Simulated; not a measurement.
An input:

```yaml
crystal:
  lattice:
    - [14.0, 0.0, 0.0]
    - [0.0, 14.4, 0.0]
    - [0.0, 0.0, 14.8]
  atoms:
    - { symbol: Ru, position: [0.5, 0.5, 0.5], spin: 4.0 }
  symmetry: { detect: false, time_reversal: true }
hamiltonian:
  xc: blyp
  pseudopotentials:
    kind: paw
    paw:
      Ru: "pseudopotentials/Ru.paw"
basis:
  ecutwfc: 420
  fft_grid_basis: typed
kpoints:
  mp_grid: { grid: [1, 1, 1], shift: [0, 0, 0] }
magnetization:
  spin_polarized: true
scf:
  occupations: { method: fermi_dirac, width: 0.01 }
output:
  write_density: true
  write_potential: true
  elf: true
  volumetric_format: npy
```

and its output:

```
Engine: dft, aarch64-unknown-linux-gnu
Pseudopotentials: kind: paw
Pseudopotential: Ru, paw, valence charge 16, recommended cutoff 420 eV (normal) 
Functional definition: BLYP
  parameter beta = 0.0042
  parameter a = 0.04918
  parameter b = 0.132
  parameter c = 0.2533
  parameter d = 0.349
  exchange = b88_x(beta = beta)
  correlation = lyp_c(a = a, b = b, c = c, d = d)
Crystal: 1 atoms, lattice volume = 2983.680 Å³
Basis set: ecut = 420 eV, 58327 PW (Γ), exchange–correlation on 192×200×200 points (8 copies of the dense FFT grid, shifted against one another)
Bands: 14, of which v1, the nominal top of the filled ones, is band 8 counted from 1 (7 counted from 0)
Symmetry: 1 space group operations
k-points: 1
Non-local potential: Ru, projectors of the file, l = 0: 3, l = 1: 2, l = 2: 2, l = 3: 1
PAW form: soft (Blöchl's): semilocal exchange-correlation on the pseudo side does not see the compensation charge
PAW frozen core: Ru, regenerated for the run's functional, and the local potential with it (the file was generated under x = pbe(κ = 0.804, μ = 0.2195149727645171), c = pbe(β = 0.06672455060314922))
PAW one-centre angular grid: Ru, 590 points (default); XC on 64 Gauss nodes
Initial density: superposition of atomic densities (neutral atoms: chi_scale 0, normalization atom)
Starting moments: Σ|m| = 4 μB on 1 of 1 site
Initial wavefunctions: pseudopotential atomic-orbital guess
Functional: x = b88, c = lyp
iter 1 solved again at ethr=8.54e-6 eV; its pass at ethr=3.10e-3 eV (dr2=1.37e-3 eV) is discarded
SCF iter   1: F=—  HF=-5886.233685 eV  |F-HF|=—  |Δ(HF+E_count)|=         —  Δρ=3.59e-4 (↑2.73e-4 ↓3.59e-4)  dr2=1.49e-3  dr2_m=1.97e-3  M=4.000 μB ∫|m|=4.001 μB  β_m=0.65  ethr=8.54e-6  ⟨swp⟩=2.5  Hψ=259  notcnv=0
Mixer restart at iter 1: flushing history
spin=Collinear: Resta preconditioning applied to the charge; magnetization (m = ρ↑ − ρ↓) channel mixes plain (no charge-response kernel on spin).
SCF iter   2: F=—  HF=-5886.324089 eV  |F-HF|=—  |Δ(HF+E_count)|=         —  Δρ=5.68e-3 (↑1.34e-4 ↓5.68e-3)  dr2=1.89e-1  dr2_m=2.21e-1  M=4.000 μB ∫|m|=4.002 μB  β_m=0.30  ethr=8.54e-6  ⟨swp⟩=4.0  Hψ=58  notcnv=0
Mixer restart at iter 2: flushing history
SCF iter   3: F=—  HF=-5886.828958 eV  |F-HF|=—  |Δ(HF+E_count)|=         —  Δρ=7.04e-3 (↑1.30e-4 ↓7.04e-3)  dr2=2.87e-1  dr2_m=3.45e-1  M=4.000 μB ∫|m|=4.003 μB  β_m=1.00  ethr=8.54e-6  ⟨swp⟩=2.5  Hψ=62  notcnv=0
SCF iter   4: F=—  HF=-5886.675509 eV  |F-HF|=—  |Δ(HF+E_count)|=   1.53e-1  Δρ=4.07e-4 (↑4.07e-4 ↓2.63e-4)  dr2=2.80e-4  dr2_m=2.93e-3  M=4.000 μB ∫|m|=4.006 μB  β_m=0.30  ethr=3.13e-4  ⟨swp⟩=2.5  Hψ=63  notcnv=0
SCF iter   5: F=—  HF=-5886.676612 eV  |F-HF|=—  |Δ(HF+E_count)|=   1.10e-3  Δρ=2.95e-4 (↑2.95e-4 ↓1.99e-4)  dr2=1.46e-4  dr2_m=1.58e-3  M=4.000 μB ∫|m|=4.006 μB  β_m=0.65  ethr=1.75e-6  ⟨swp⟩=3.0  Hψ=65  notcnv=0
SCF iter   6: F=—  HF=-5886.677946 eV  |F-HF|=—  |Δ(HF+E_count)|=   1.33e-3  Δρ=2.67e-5 (↑2.43e-5 ↓2.67e-5)  dr2=3.88e-5  dr2_m=8.52e-6  M=4.000 μB ∫|m|=4.006 μB  β_m=0.58  ethr=9.11e-7  ⟨swp⟩=2.0  Hψ=55  notcnv=0
SCF iter   7: F=—  HF=-5886.677914 eV  |F-HF|=—  |Δ(HF+E_count)|=   3.27e-5  Δρ=1.25e-5 (↑7.46e-6 ↓1.25e-5)  dr2=1.08e-6  dr2_m=2.24e-6  M=4.000 μB ∫|m|=4.007 μB  β_m=0.70  ethr=2.43e-7  ⟨swp⟩=3.0  Hψ=56  notcnv=0
SCF iter   8: F=—  HF=-5886.677916 eV  |F-HF|=—  |Δ(HF+E_count)|=   2.55e-6  Δρ=1.19e-5 (↑1.89e-6 ↓1.19e-5)  dr2=1.13e-6  dr2_m=1.24e-6  M=4.000 μB ∫|m|=4.007 μB  β_m=0.85  ethr=6.75e-9  ⟨swp⟩=2.0  Hψ=42  notcnv=0
SCF iter   9: F=—  HF=-5886.677918 eV  |F-HF|=—  |Δ(HF+E_count)|=   1.93e-6  Δρ=3.41e-6 (↑1.00e-6 ↓3.41e-6)  dr2=1.14e-7  dr2_m=1.11e-7  M=4.000 μB ∫|m|=4.007 μB  β_m=0.93  ethr=6.75e-9  ⟨swp⟩=2.0  Hψ=42  notcnv=0
SCF iter  10: F=—  HF=-5886.677918 eV  |F-HF|=—  |Δ(HF+E_count)|=   1.84e-7  Δρ=1.36e-6 (↑1.35e-7 ↓1.36e-6)  dr2=2.04e-8  dr2_m=1.25e-8  M=4.000 μB ∫|m|=4.007 μB  β_m=0.96  ethr=7.12e-10  ⟨swp⟩=2.5  Hψ=48  notcnv=0
iter 11 did not close the SCF: its close was put off for the exchange–correlation potential of the local minority spin (scf_convergence_deferred on its scf_iter line)
SCF iter  11: F=-5886.677918 eV  HF=-5886.677918 eV  |F-HF|=7.46e-11  |Δ(HF+E_count)|=   1.96e-8  Δρ=1.43e-7 (↑2.96e-8 ↓1.43e-7)  dr2=5.23e-10  dr2_m=1.72e-10  M=4.000 μB ∫|m|=4.007 μB  β_m=0.98  ethr=1.28e-10  ⟨swp⟩=2.5  Hψ=105  notcnv=0
SCF iter  12: F=-5886.677918 eV  HF=-5886.677918 eV  |F-HF|=1.73e-11  |Δ(HF+E_count)|=  1.97e-10  Δρ=5.30e-8 (↑1.92e-8 ↓5.30e-8)  dr2=6.39e-11  dr2_m=2.77e-11  M=4.000 μB ∫|m|=4.007 μB  ethr=3.27e-12  ⟨swp⟩=1.0  Hψ=79  notcnv=0
SCF 1 converged in 12 iterations: F = -5886.677918 eV  dr2 = 6.39e-11
iteration 12: the least curvature of the free energy that was read at this close is 0.002 (0.079 in the run's own bands): near zero (its residual is 0.004), and the free energy falls along no way that was tried (none was if the reading's last walks met no value under 0.05)
WARN: The output density's exchange-correlation potential varies sharply where the density is thin. Do not read a vacuum level from v_tot or v_xc, or from such a field of the output density. On a cell that repeats whose density bears no net charge and no dipole along the vacuum's axis use v_es (v_loc + v_h of the components); under efield.dipole_correction with no amplitude use v_es + v_field, which holds any external_charges[].barrier, or the levels of the report's work_function block, which leave it out; under a non-zero efield.amplitude the vacuum is tilted and has no level; on a cell that repeats and bears such a dipole with no correction it is tilted too, and efield.dipole_correction with no amplitude gives each side of its ramp a level where efield: is served; in a cell that repeats whose density bears a net charge (total_charge, or a fill off its count) it is curved and has none; of a slab under crystal.periodic whose density bears no net charge use v_es, which has a level on each side, short of where the two are joined; of another it falls or rises all the way out and has none; of a slab beside external_charges read slab_vacuum_level instead, which it has where they leave it neutral. The grid or the basis barely resolves most such structure, and the values can differ between equally converged runs; as a rule a tighter scf.convergence.dr2_threshold does not remove it. Where the density itself ripples (under the LDA too) a higher basis.ecutwfc lessens it. The files hold the spikes' plane waves up to the density's cutoff. Files: v_tot_of_output_density and the like, and their columns of v_z.tsv (output.write_potential); v_xc_of_output_density and the like, and their columns of v_comp_z.tsv (output.write_potential_components). Measured: with its Gaussian average of σ = 0.25 Å subtracted twice, the exchange-correlation potential is over 0.1 eV at 456 of the grid points where the equally averaged density (valence and model cores) is under 1e-3 e/Å³, and 0.293 eV at the most among them, at an averaged density of 9.7e-4 e/Å³. The input density's (outcome.potential() and, of a run that writes arrays, v_tot and v_xc) is over 0.1 eV, so measured, at 457 points of its own thin density, 0.293 eV at the most. See output.write_potential in the manual, Limitations
SCF converged after 12 iterations
Magnetization: 4.0000 μB (10.0000 up, 6.0000 down)
Absolute magnetization: 4.0054 μB (∫|ρ↑−ρ↓|, with the PAW one-centre terms)
Spin contamination: 0.0021 ħ² per cell (⟨S²⟩ above its minimum at these occupations)
Per-site moments (μB) at R_I (Å): [(3.9999340602812476, 5.775)]
Free energy (F): -5886.677918 eV
Harris-Foulkes:  -5886.677918 eV  (|F-HF|=1.73e-11)
Internal energy: -5886.677918 eV  (E = F + TS)
E sigma→0 (E₀):  -5886.677918 eV
Fermi energy:    -3.744922 eV
--- Per-component energies (eV) ---
  E_band       = -466.920811
  E_kinetic    = 512.721152
  E_local      = -4570.413157  (includes V_loc(G=0)·N_el)
  E_nonlocal   = 351.891034
  E_hartree    = 1846.375016
  E_xc         = -182.474417
  E_vxc        = -227.575635  (∫ρ·V_xc dr)
  E_paw        = -3481.892756  (= ΣΔE_a)
  E_vpaw       = -226.293921  (= ΣTr[D̂ρ^β])
  E_aug_tail   = -0.000222  (compensation charges beyond the density's cutoff)
  E_ewald      = -362.973644
  E_core_change = 0.089075  (= ΣΔE_core)
  E_smearing   = -0.000000  (= −TS)
  E_closure    = -0.000000  (closes the sum)
  Σ components = -5886.677918   (vs F -5886.677918, Δ=0.00e0)
--- Band table (eV) ---
  k-point 0 ↑: bands = ["-76.7144", "-46.7844", "-46.7844", "-46.7844", "-5.8789", "-5.8789", "-5.8789", "-5.1975", "-5.1974", "-4.4435", "-0.8902", "-0.8889", "-0.8871", "-0.0098"]
  k-point 0 ↓: bands = ["-74.8228", "-44.7777", "-44.7777", "-44.7777", "-4.1111", "-4.1111", "-3.3855", "-3.3337", "-3.3337", "-3.3336", "-0.3864", "-0.3836", "-0.3793", "0.0783"]
```

Command:

```sh
dft run input.yaml --threads 4 --pin off --max-ram 8192MiB --backend cpu --events-out ev --progress --plain --runs-dir out
```

On 4 threads of Arm Neoverse V1 (shared host) this took about 32 s of wall time and 120 s of CPU time, with 1.7 GiB at the peak.
